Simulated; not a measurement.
## Single run: NiO

input.yaml:

```yaml
crystal:
  lattice:
    - [4.22101855, 2.11050928, 2.11050928]
    - [2.11050928, 4.22101855, 2.11050928]
    - [2.11050928, 2.11050928, 4.22101855]
  atoms:
    - { symbol: Ni, position: [0.0, 0.0, 0.0], spin: 1.6 }
    - { symbol: Ni, position: [0.5, 0.5, 0.5], spin: -1.6 }
    - { symbol: O, position: [0.25, 0.25, 0.25] }
    - { symbol: O, position: [0.75, 0.75, 0.75] }
kpoints:
  mp_grid: { grid: [7, 7, 7], shift: [0.5, 0.5, 0.5] }
magnetization:
  spin_polarized: true
scf:
  occupations: { method: fermi_dirac, width: 0.0204 }
  initial_density: { chi_scale: 0.1 }
hamiltonian:
  pseudopotentials: { kind: paw }
  xc: r2scan
basis:
  ecutwfc: 500
output:
  forces: true
  stress: true
  eigenvalues: true
accuracy: high
```

Launch command:

```bash
dft run input.yaml --threads 1 --pin off --max-ram 2560MiB --backend cpu --events-out ev --progress --plain --runs-dir out
```

Origin of the cell: a known structure type with other elements, at an estimated volume, so it need not be a known compound.

Output (shortened):

```
basis.fft_grid_basis auto: the FFT boxes are laid along the combinations [[1, 0, -1], [0, 1, -1], [0, 0, 1]] of the cell's own vectors, 2.985, 2.985 and 5.170 Å long. The dense box has 25×25×45 points. […]
Pseudopotentials: kind: paw
Pseudopotential: Ni, paw, valence charge 18, recommended cutoff 500 eV (meta_gga), Ni.paw
Pseudopotential: O, paw, valence charge 6, recommended cutoff 500 eV (meta_gga), O.paw
Functional definition: r2SCAN
  exchange = r2scan_x(k0 = k0, k1 = k1, a1 = a1)
  correlation = r2scan_c
Crystal: 4 atoms, lattice volume = 37.603 Å³
Basis set: ecut = 500 eV, 1007 PW (Γ), FFT grids on a1−a3, a2−a3, a3, exchange–correlation on 125×125×225 points (125 copies of the dense FFT grid, shifted against one another)
Bands: 31, of which v1, the nominal top of the filled ones, is band 24 counted from 1 (23 counted from 0)
Symmetry: 12 space group operations
[… 12 lines left out …]
Starting magnetic order: antiferromagnet; a translation exchanges its spin sublattices: spin-degenerate at every k-point
Functional: x = r2scan, c = r2scan; τ floored in thin density (d = 2e-4 eV/Å³)
the translation (0.5, 0.5, 0.5) carries every atom to within crystal.symmetry.tolerance of an atom of its element with the starting moment reversed, but both spin channels are solved: the den […]
SCF iter   1: F=—  HF=-12824.008714 eV  Δρ=1.27e-1  dr2=1.43e1  dr2_τ=2.48e-2  dr2_m=4.81e-1  M=-0.000 μB ∫|m|=2.684 μB
SCF iter   2: F=—  HF=-12825.961933 eV  Δρ=6.59e-2  dr2=1.50e0  dr2_τ=8.82e-2  dr2_m=6.98e-1  M=-0.000 μB ∫|m|=3.356 μB  defer=218  κ⁻¹=1.0e0(r=1)
SCF iter   3: F=—  HF=-12826.043635 eV  Δρ=4.33e-2  dr2=2.80e-1  dr2_τ=1.66e-2  dr2_m=3.59e-1  M=0.000 μB ∫|m|=3.301 μB  defer=234  κ⁻¹=7.9e-3(r=2)
SCF iter   4: F=—  HF=-12827.312517 eV  Δρ=2.60e-2  dr2=4.81e-2  dr2_τ=3.08e-3  dr2_m=1.81e-1  M=0.000 μB ∫|m|=3.527 μB  defer=236
SCF iter   5: F=—  HF=-12827.254233 eV  Δρ=2.06e-2  dr2=4.15e-1  dr2_τ=4.00e-3  dr2_m=1.92e-2  M=0.000 μB ∫|m|=3.418 μB  defer=248
SCF iter   6: F=—  HF=-12827.179366 eV  Δρ=5.03e-3  dr2=2.25e-2  dr2_τ=2.60e-3  dr2_m=2.22e-4  M=0.000 μB ∫|m|=3.502 μB  defer=248  κ⁻¹=1.0e0(r=1)
SCF iter   7: F=—  HF=-12827.172621 eV  Δρ=1.61e-3  dr2=3.43e-4  dr2_τ=1.17e-5  dr2_m=7.45e-4  M=0.000 μB ∫|m|=3.487 μB  defer=244  κ⁻¹=1.5e-3(r=2)
SCF iter   8: F=—  HF=-12827.173746 eV  Δρ=1.13e-3  dr2=1.94e-4  dr2_τ=5.56e-6  dr2_m=3.76e-4  M=0.000 μB ∫|m|=3.486 μB  defer=244  κ⁻¹=1.4e-4(r=3)
SCF iter   9: F=—  HF=-12827.174766 eV  Δρ=2.65e-4  dr2=1.22e-5  dr2_τ=4.14e-7  dr2_m=2.00e-5  M=0.000 μB ∫|m|=3.486 μB  defer=244  κ⁻¹=8.1e-6(r=4)
SCF iter  10: F=—  HF=-12827.174779 eV  Δρ=7.32e-5  dr2=4.36e-6  dr2_τ=8.49e-8  dr2_m=7.86e-7  M=0.000 μB ∫|m|=3.486 μB  defer=244  κ⁻¹=5.0e-7(r=5)
SCF iter  11: F=—  HF=-12827.174786 eV  Δρ=4.34e-5  dr2=3.81e-7  dr2_τ=1.48e-8  dr2_m=4.33e-7  M=0.000 μB ∫|m|=3.486 μB  defer=244  κ⁻¹=1.9e-7(r=6)
SCF iter  12: F=—  HF=-12827.174787 eV  Δρ=9.32e-6  dr2=3.24e-9  dr2_τ=8.89e-10  dr2_m=2.54e-8  M=0.000 μB ∫|m|=3.486 μB  defer=244  κ⁻¹=3.1e-8(r=7)
SCF iter  13: F=-12827.174787 eV  HF=-12827.174787 eV  Δρ=1.03e-5  dr2=2.69e-8  dr2_τ=6.15e-10  dr2_m=2.25e-8  M=0.000 μB ∫|m|=3.487 μB  κ⁻¹=7.9e-9(r=8)
SCF iter  14: F=—  HF=-12827.174787 eV  Δρ=3.72e-6  dr2=3.37e-9  dr2_τ=6.88e-11  dr2_m=3.03e-9  M=0.000 μB ∫|m|=3.487 μB  κ⁻¹=1.3e-7(r=8)
SCF iter  15: F=—  HF=-12827.174787 eV  Δρ=5.72e-7  dr2=7.15e-11  dr2_τ=4.85e-12  dr2_m=4.45e-11  M=0.000 μB ∫|m|=3.487 μB  κ⁻¹=5.3e-8(r=8)
SCF iter  16: F=—  HF=-12827.174787 eV  Δρ=2.99e-7  dr2=4.45e-11  dr2_τ=5.89e-13  dr2_m=1.71e-11  M=0.000 μB ∫|m|=3.487 μB  κ⁻¹=5.0e-8(r=8)
SCF iter  17: F=-12827.174787 eV  HF=-12827.174787 eV  Δρ=3.50e-8  dr2=2.12e-13  dr2_τ=1.34e-14  dr2_m=2.68e-13  M=0.000 μB ∫|m|=3.487 μB
SCF 1 converged in 17 iterations: F = -12827.174787 eV  dr2 = 2.12e-13
this state was not tested for a lower state beside it, because the mixer in use, unlike msr1, does not test its closes by its own steps (another_mixer; see scf.mixing.algorithm and scf.lower_state_search)
SCF converged after 17 iterations
Magnetization: 0.0000 μB (24.0000 up, 24.0000 down)
Absolute magnetization: 3.4833 μB (∫|ρ↑−ρ↓|, with the PAW one-centre terms)
Spin contamination: 1.8214 ħ² per cell (⟨S²⟩ above its minimum at these occupations)
Per-site moments (μB) at R_I (Å): [(1.587445, 0.870585), (-1.587445, 0.870585), (-1.953e-8, 0.870585), (-1.953e-8, 0.870585)]
Free energy (F): -12827.174787 eV
Harris-Foulkes:  -12827.174787 eV  (|F-HF|=1.82e-12)
Internal energy: -12827.174787 eV  (E = F + TS)
E sigma→0 (E₀):  -12827.174787 eV
Fermi energy:    13.876417 eV
--- Per-component energies (eV) ---
  E_band       = -747.753167
  E_kinetic    = 901.374876
  E_local      = -8112.892871  (includes V_loc(G=0)·N_el)
  E_nonlocal   = 1393.290205
  E_hartree    = 3341.608824
  E_xc         = -298.984027
  E_vxc        = -435.051962  (∫ρ·V_xc dr)
  E_paw        = -3617.211221  (= ΣΔE_a)
  E_vpaw       = -1206.541395  (= ΣTr[D̂ρ^β])
  E_aug_tail   = 0.002153  (compensation charges beyond the density's cutoff)
  E_vtau       = 28.848222  (kinetic-family band-sum trace: ∫τ·v_τ [+ j·A + Jᵃ·Aᵃ] dr)
  E_ewald      = -6433.698707
  E_core_change = -0.664019  (= ΣΔE_core)
  E_smearing   = -0.000000  (= −TS)
  Σ components = -12827.174787   (vs F -12827.174787, Δ=0.00e0)
--- Forces (eV/Å), atoms counted from 1 ---
  atom   1  Ni     0.000000     0.000000     0.000000
  atom   2  Ni     0.000000    -0.000000     0.000000
  atom   3  O     -0.000007    -0.000007    -0.000007
  atom   4  O      0.000007     0.000007     0.000007
  max |Σ_I F_I| component: 0.0 eV/Å
--- Stress (GPa, compression-positive) ---
       -8.270377      -0.186946      -0.186946
       -0.186946      -8.270377      -0.186946
       -0.186946      -0.186946      -8.270377
  P = ⅓ Tr σ = -8.2704 GPa (-82.704 kbar)
```

Caveats: one start, so the magnetic state may not be the lowest.

The run took 33 s on 1 thread of Intel(R) Xeon(R) Platinum 8259CL CPU @ 2.50GHz (Skylake/Cascade Lake) (shared host), peak memory 0.69 GiB, from the program's own first density.
